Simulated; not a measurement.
An input:

```yaml
crystal:
  lattice:
    - [0.0, 2.6440036972, 2.6440036972]
    - [2.6440036972, 0.0, 2.6440036972]
    - [2.6440036972, 2.6440036972, 0.0]
  atoms:
    - { symbol: Yb, position: [0.0, 0.0, 0.0] }
hamiltonian:
  xc: r2scan
  pseudopotentials:
    kind: paw
    paw:
      Yb: "pseudopotentials/Yb.paw"
basis:
  ecutwfc: 500
  fft_grid_basis: typed
kpoints:
  mp_grid: { grid: [17, 17, 17], shift: [0, 0, 0] }
magnetization:
  spin_polarized: false
scf:
  occupations: { method: fermi_dirac, width: 0.1 }
output:
  stress: true
```

Terminal output

```
Engine: dft, x86_64-unknown-linux-gnu
Pseudopotentials: kind: paw
Pseudopotential: Yb, paw, valence charge 24, recommended cutoff 500 eV (meta_gga) 
Functional definition: r2SCAN
  parameter k0 = 0.174
  parameter k1 = 0.065
  parameter a1 = 4.9479
  exchange = r2scan_x(k0 = k0, k1 = k1, a1 = a1)
  correlation = r2scan_c
Crystal: 1 atoms, lattice volume = 36.967 Å³
Basis set: ecut = 500 eV, 941 PW (Γ), exchange–correlation on 120×120×120 points (64 copies of the dense FFT grid, shifted against one another)
Bands: 16, of which v1, the nominal top of the filled ones, is band 12 counted from 1 (11 counted from 0)
Symmetry: 48 space group operations
Space group: Fm-3m (ITA 225), of the structure as read, at distance tolerance 3.3e-5 Å
k-points: 165 of 4913
Non-local potential: Yb, projectors of the file, l = 0: 3, l = 1: 2, l = 2: 2, l = 3: 3
PAW form: soft (Blöchl's): semilocal exchange-correlation on the pseudo side does not see the compensation charge
PAW frozen core: Yb, regenerated for the run's functional (the file was generated under x = pbe(κ = 0.804, μ = 0.2195149727645171), c = pbe(β = 0.06672455060314922))
PAW one-centre angular grid: Yb, 2702 points (default); XC on 160 Gauss nodes
Initial density: superposition of atomic densities (neutral atoms: chi_scale 0, normalization atom), corrected by the library's trained network
Initial wavefunctions: pseudopotential atomic-orbital guess
Functional: x = r2scan, c = r2scan; τ floored in thin density (d = 2e-4 eV/Å³)
SCF iter   1: F=—  HF=-13805.908746 eV  |F-HF|=—  |Δ(HF+E_count)|=         —  Δρ=3.57e-2  dr2=4.02e-1  dr2_τ=1.29e-3  ethr=1.77e-3  ⟨swp⟩=5.3  Hψ=12447  notcnv=0
SCF iter   2: F=—  HF=-13807.310775 eV  |F-HF|=—  |Δ(HF+E_count)|=    1.40e0  Δρ=3.03e-1  dr2=2.77e1  dr2_τ=3.23e-2  ethr=1.67e-3  ⟨swp⟩=3.8  Hψ=7715  notcnv=0  defer=26  recentre
SCF iter   3: F=—  HF=-13805.886831 eV  |F-HF|=—  |Δ(HF+E_count)|=    1.42e0  Δρ=2.66e-2  dr2=2.26e-1  dr2_τ=1.04e-3  ethr=1.67e-3  ⟨swp⟩=3.0  Hψ=6844  notcnv=0
SCF iter   4: F=—  HF=-13805.860856 eV  |F-HF|=—  |Δ(HF+E_count)|=   2.60e-2  Δρ=3.53e-3  dr2=3.75e-3  dr2_τ=1.86e-4  ethr=9.42e-4  ⟨swp⟩=2.4  Hψ=5336  notcnv=0
SCF iter   5: F=—  HF=-13805.862699 eV  |F-HF|=—  |Δ(HF+E_count)|=   1.84e-3  Δρ=2.49e-3  dr2=2.00e-3  dr2_τ=2.50e-5  ethr=1.56e-5  ⟨swp⟩=2.0  Hψ=3849  notcnv=0
SCF iter   6: F=—  HF=-13805.863882 eV  |F-HF|=—  |Δ(HF+E_count)|=   1.18e-3  Δρ=6.36e-3  dr2=1.31e-2  dr2_τ=1.31e-5  ethr=8.32e-6  ⟨swp⟩=2.4  Hψ=4435  notcnv=0  recentre
SCF iter   7: F=—  HF=-13805.863182 eV  |F-HF|=—  |Δ(HF+E_count)|=   7.00e-4  Δρ=3.36e-3  dr2=3.57e-3  dr2_τ=5.45e-6  ethr=8.32e-6  ⟨swp⟩=1.0  Hψ=2640  notcnv=0
SCF iter   8: F=—  HF=-13805.863049 eV  |F-HF|=—  |Δ(HF+E_count)|=   1.33e-4  Δρ=2.48e-3  dr2=1.93e-3  dr2_τ=5.28e-6  ethr=8.32e-6  ⟨swp⟩=1.0  Hψ=2640  notcnv=0
SCF iter   9: F=—  HF=-13805.862930 eV  |F-HF|=—  |Δ(HF+E_count)|=   1.19e-4  Δρ=8.33e-4  dr2=2.24e-4  dr2_τ=7.68e-7  ethr=8.03e-6  ⟨swp⟩=1.0  Hψ=2640  notcnv=0
SCF iter  10: F=—  HF=-13805.862917 eV  |F-HF|=—  |Δ(HF+E_count)|=   1.33e-5  Δρ=2.26e-4  dr2=1.80e-5  dr2_τ=2.34e-8  ethr=9.33e-7  ⟨swp⟩=1.0  Hψ=2640  notcnv=0
SCF iter  11: F=—  HF=-13805.862919 eV  |F-HF|=—  |Δ(HF+E_count)|=   2.22e-6  Δρ=9.81e-5  dr2=2.63e-6  dr2_τ=5.02e-9  ethr=7.52e-8  ⟨swp⟩=2.6  Hψ=4594  notcnv=0
SCF iter  12: F=-13805.862919 eV  HF=-13805.862920 eV  |F-HF|=1.09e-7  |Δ(HF+E_count)|=   2.06e-7  Δρ=1.81e-5  dr2=7.71e-8  dr2_τ=3.27e-9  ethr=4.17e-10  ⟨swp⟩=4.0  Hψ=11379  notcnv=0
SCF 1 converged in 12 iterations: F = -13805.862919 eV  dr2 = 7.71e-8
SCF converged after 12 iterations
Free energy (F): -13805.862919 eV
Harris-Foulkes:  -13805.862920 eV  (|F-HF|=1.09e-7)
Internal energy: -13805.774752 eV  (E = F + TS)
E sigma→0 (E₀):  -13805.818835 eV
Entropy (-TS):   -0.088168 eV (-88.168 meV/atom)
Fermi energy:    10.279992 eV
--- Per-component energies (eV) ---
  E_band       = -21.552468
  E_kinetic    = 353.688168
  E_local      = -6346.665209  (includes V_loc(G=0)·N_el)
  E_nonlocal   = 545.114767
  E_hartree    = 2759.769930
  E_xc         = -159.620813
  E_vxc        = -227.633311  (∫ρ·V_xc dr)
  E_paw        = -7363.251710  (= ΣΔE_a)
  E_vpaw       = 120.283068  (= ΣTr[D̂ρ^β])
  E_aug_tail   = 0.000002  (compensation charges beyond the density's cutoff)
  E_vtau       = 14.146218  (kinetic-family band-sum trace: ∫τ·v_τ [+ j·A + Jᵃ·Aᵃ] dr)
  E_ewald      = -3595.659093
  E_core_change = 0.849206  (= ΣΔE_core)
  E_smearing   = -0.088168  (= −TS)
  E_closure    = 0.000000  (closes the sum)
  Σ components = -13805.862919   (vs F -13805.862919, Δ=0.00e0)
--- Stress (GPa, compression-positive) ---
       -0.722927       0.000000       0.000000
        0.000000      -0.722927      -0.000000
        0.000000       0.000000      -0.722927
  P = ⅓ Tr σ = -0.7229 GPa (-7.229 kbar)
```

Run time: the r2SCAN equation of state behind this needed 18 s on one thread (processor not recorded). The program was a development build.
